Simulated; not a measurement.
A crystal relaxed with r2SCAN in a PAW code has space group P6_3/mmc (No. 194) and a = 3.300 Å, c = 4.756 Å.

```json
{"atom": "Ga", "site": "2c", "x": "0.3333", "y": "0.6667", "z": "0.2500"}
{"atom": "Xx", "site": "2d", "x": "0.6667", "y": "0.3333", "z": "0.2500"}
```

With r2SCAN the gap is 1.87 eV and direct, at Γ. The HSE06 gap is direct at Γ: 2.67 eV. Meshes: r2SCAN 12×12×6, HSE06 6×6×4. r2SCAN's ε∞ is 5.6 along x and y, 6.6 along z.

Question: Which element is Xx?
A. N
B. As
C. P
D. Sb

Answer: A. Xx is N: GaN in the h-MgO-type structure. Ga has 3 N at 1.91 Å; N has 3 Ga at 1.91 Å.

These are computed values for a spin-unpolarised cell that may be hypothetical; none is a measurement.

The meshes of the hybrids are coarse, so their gaps aren't converged to the digits shown.

Cost: 8 timed runs behind this (inputs of 4 atoms) needed 4.4 s to 5.8 min of wall time each (median 48 s), on 2 threads of Arm Neoverse N1. The hosts were shared, and the program was a development build.
